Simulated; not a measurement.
Input deck for the program, then the block of the output on the nuclei.

The cell is a COD entry, relaxed with PBE at fixed cell and then changed (volume scaled by 0.98, ions relaxed).

```yaml
crystal:
  lattice:
    - [4.6386567737, -2.0571002523, 0.0]
    - [4.6386567737, 2.0571002523, 0.0]
    - [-1.751719694, 0.0, 5.5456185837]
  atoms:
    - { symbol: Ti, position: [0.0, 0.0, 0.5], spin: 2.0 }
    - { symbol: Ti, position: [0.3384191196, 0.3384191196, 0.1740446466], spin: 2.0 }
    - { symbol: Ti, position: [0.6615808804, 0.6615808804, 0.8259553534], spin: 2.0 }
    - { symbol: Ti, position: [0.3513788168, 0.3513788168, 0.6751117811], spin: 2.0 }
    - { symbol: Ti, position: [0.6486211832, 0.6486211832, 0.3248882189], spin: 2.0 }
    - { symbol: O, position: [0.1716046573, 0.1716046573, 0.3444950002] }
    - { symbol: O, position: [0.8283953427, 0.8283953427, 0.6555049998] }
    - { symbol: O, position: [0.1729816481, 0.1729816481, 0.8312988004] }
    - { symbol: O, position: [0.8270183519, 0.8270183519, 0.1687011996] }
    - { symbol: O, position: [0.5, 0.5, 0.0] }
magnetization:
  spin_polarized: true
kpoints:
  mp_grid: { grid: [10, 10, 7] }
scf:
  occupations: { method: fermi_dirac, width: 0.05 }
hamiltonian:
  xc: pbe
  pseudopotentials: { kind: paw }
output:
  forces: true
  stress: true
  populations: true
  efg:
    quadrupole_moments_barn: { Ti: 0.247, O: -0.02558 }
    contact_densities: true
  write_density: true
  write_potential: true
  elf: true
  volumetric_format: npy
relax:
  f_tol: 0.02
  max_steps: 60
```

```sh
dft run input.yaml --threads 4 --pin off --max-ram 8192MiB --backend cpu --events-out ev --progress --plain --runs-dir out
```

The run relaxes the ions first, and the block belongs to the relaxed positions.

Of the output, the block on the nuclei alone is shown; the set-up, the SCF iterations, energies, forces and stress are cut. One atom of each set with nearly equal values is shown.

```
--- PAW observables at the nuclei: V_zz in 10²¹ V/m², potentials from the cell's mean, atoms counted from 1 ---
  atom   1  Ti V_zz =    -6.791859   η = 0.4476   by run symmetry: allowed   C_q = -40.5639 MHz
            electrostatic potential = -2532.572579 V   contact ρ = 56783.754319 e/Å³   contact ρ_s (e/Å³): all electrons -0.000000, valence -0.000000
  atom   2  Ti V_zz =    -2.195049   η = 0.1950   by run symmetry: allowed   C_q = -13.1098 MHz
            electrostatic potential = -2531.961223 V   contact ρ = 56783.045582 e/Å³   contact ρ_s (e/Å³): all electrons +0.000000, valence -0.000000
  atom   4  Ti V_zz =    -3.235829   η = 0.2484   by run symmetry: allowed   C_q = -19.3258 MHz
            electrostatic potential = -2532.092286 V   contact ρ = 56783.267213 e/Å³   contact ρ_s (e/Å³): all electrons +0.000000, valence +0.000001
  atom   6  O  V_zz =    +1.272664   η = 0.3880   by run symmetry: allowed   C_q = -0.7872 MHz
            electrostatic potential = -626.981298 V   contact ρ = 2156.418511 e/Å³   contact ρ_s (e/Å³): all electrons -0.000000, valence -0.000000
  atom   8  O  V_zz =    +0.871094   η = 0.0850   by run symmetry: allowed   C_q = -0.5388 MHz
            electrostatic potential = -627.054538 V   contact ρ = 2156.570388 e/Å³   contact ρ_s (e/Å³): all electrons +0.000000, valence +0.000000
  atom  10  O  V_zz =    -2.880614   η = 0.4077   by run symmetry: allowed   C_q = +1.7817 MHz
            electrostatic potential = -627.408855 V   contact ρ = 2156.701758 e/Å³   contact ρ_s (e/Å³): all electrons -0.000000, valence -0.000000
```

The relaxation (3 steps) took 99 s of wall time (6 min of CPU time) and 2.2 GiB at its peak, on 4 threads of Intel Xeon 6975P-C (Granite Rapids) (x86_64; 16 cores open to the job, memory cap 8.0 GiB, no GPU), a shared host with a load of 0.5 a core.

The run finds no gap above 0.1 eV (a metal, or nearly one), so the gradients can move by 10 % or more with the k-mesh. Semilocal functionals can leave a metal where correlation in the d or f shell opens a gap in the real compound, and that would change the values at and beside Ti. At this changed cell the PBE pressure is 5 GPa. The start moments die out, and the run ends without spin.
